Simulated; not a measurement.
# Levels of theory for Ga2BiP (ordering on zincblende)

All numbers come from an electronic-structure code. No magnetic order. The prototype was imposed, so other structures may be more stable.

The cell is Ga2BiP, ordered on the zincblende lattice (R3m) with 4 atoms a cell; cell and atoms were relaxed with r2SCAN. The symmetry is R3m (No. 160, trigonal); a = 4.166 Å, c = 20.595 Å in the conventional setting, 25.80 Å³ an atom. P is surrounded by 4 Ga at 2.36–2.49 Å; Bi is surrounded by 4 Ga at 2.65–2.75 Å; Ga is surrounded by 3 P at 2.49 Å and 1 Bi at 2.75 Å; Ga is surrounded by 1 P at 2.36 Å and 3 Bi at 2.65 Å.

Relaxed lattice by functional, symmetry kept:
```
functional  k mesh  a (Å)   c (Å)  volume (Å³/atom)
       PBE   6×6×6  4.206  21.025             26.85
    r2SCAN   6×6×6  4.166  20.595             25.80
```

On this one geometry the levels give:
```csv
level,k mesh,gap (eV),kind,edges,least direct gap (eV),rough cost
PBE,8×8×8,none (overlap 0.46),–,–,–,50 core-seconds
PBE+SOC,8×8×8,none (overlap 0.24),–,–,–,4 core-minutes
r2SCAN,8×8×8,none (overlap 0.35),–,–,–,100 core-seconds
```
All runs use a smearing of 0.02 eV.
Wave cutoffs: 420 eV, 500 eV (r2SCAN).
Costs come from shared machines and give only the order; PBE's includes the band path. The runs had 2 threads of Arm Neoverse N1, on a shared host.

r2SCAN gives no gap: the lowest nominally empty band dips 0.35 eV below the top of the last filled one (its bottom at T, the top at Γ), so the cell is a metal or semimetal at this level. PBE+SOC gives no gap: the lowest nominally empty band dips 0.24 eV below the top of the last filled one (its bottom at F, the top at k = (1/8, 1/4, 1/4)), so the cell is a metal or semimetal at this level.

No level opens a gap, but no hybrid is among them, and semilocal functionals can close a real gap.

Only the levels marked +SOC include spin-orbit coupling.

Coordinates of k points refer to the reciprocal vectors of the primitive cell of the runs.
